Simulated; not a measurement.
# Relaxing Cs₃Sc

Computed with an electronic-structure code, DFT PBE, scalar-relativistic, plane waves, PAW. Cutoff 420 eV, Γ-centred k mesh, Gaussian smearing, no spin polarisation in the final step.

Cs₃Sc was placed on the Na3As structure type (P6_3/mmc, No. 194), with Sc in place of As, Cs in place of Na, at a guessed volume.

```
CELL_PARAMETERS angstrom
6.19835 0.00000 0.00000
-3.09917 5.36793 0.00000
0.00000 0.00000 10.82866
ATOMIC_POSITIONS crystal
Cs 0.00000 0.00000 0.25000
Cs 0.00000 0.00000 0.75000
Cs 0.33333 0.66667 0.58330
Cs 0.66667 0.33333 0.08330
Cs 0.33333 0.66667 0.91670
Cs 0.66667 0.33333 0.41670
Sc 0.33333 0.66667 0.25000
Sc 0.66667 0.33333 0.75000
```

Cell and atoms relax at zero pressure; the relaxation can't lower the symmetry of the start. After a coarse first stage the cell is made exact in the group found at 0.06 Å.

The zero of energy is the elements' standard structures at the same level; no fitted shifts are applied.

Question: Describe the relaxed structure.

Answer: It keeps P6_3/mmc (No. 194). The result has the Na3As structure. Conventional cell: a = 7.407 Å, c = 13.464 Å. Around Cs on Wyckoff site b (2 atoms of the primitive cell) lie 3 Sc at 4.28 Å and 6 Cs at 4.86 Å; Cs on Wyckoff site f (4 atoms of the primitive cell) has 1 Sc at 4.42 Å, 7 Cs at 4.63–4.86 Å and 3 Sc at 4.86 Å; around Sc lie 5 Cs at 4.28–4.42 Å and 6 Cs at 4.86 Å.

```xyz
8
Lattice="7.4069 0.0000 0.0000 -3.7035 6.4146 0.0000 0.0000 0.0000 13.4641" Properties=species:S:1:pos:R:3 pbc="T T T"
Cs    0.0000    0.0000    3.3660
Cs    0.0000    0.0000   10.0981
Cs    0.0000    4.2764    7.7821
Cs    3.7035    2.1382    1.0500
Cs    0.0000    4.2764   12.4141
Cs    3.7035    2.1382    5.6820
Sc    0.0000    4.2764    3.3660
Sc    3.7035    2.1382   10.0981
```

Question: What are its volume, energy, density and gap?

Answer: The volume per atom is 79.96 Å³. The density is 2.30 g/cm³. The energy over the elements is 0.70 eV/atom and the gap on the 6×6×4 mesh is 0 eV (a metal).

The final run used a 6×6×4 mesh on its 8-atom cell and 0.10 eV smearing. The k mesh leaves about 4 meV/atom of noise in metals. Symmetry constrained the relaxation, so the result can be a saddle point.

Cost: 3 runs of about 4.8 core-minutes in all, on Intel Xeon Platinum 8375C (Ice Lake) (shared hosts).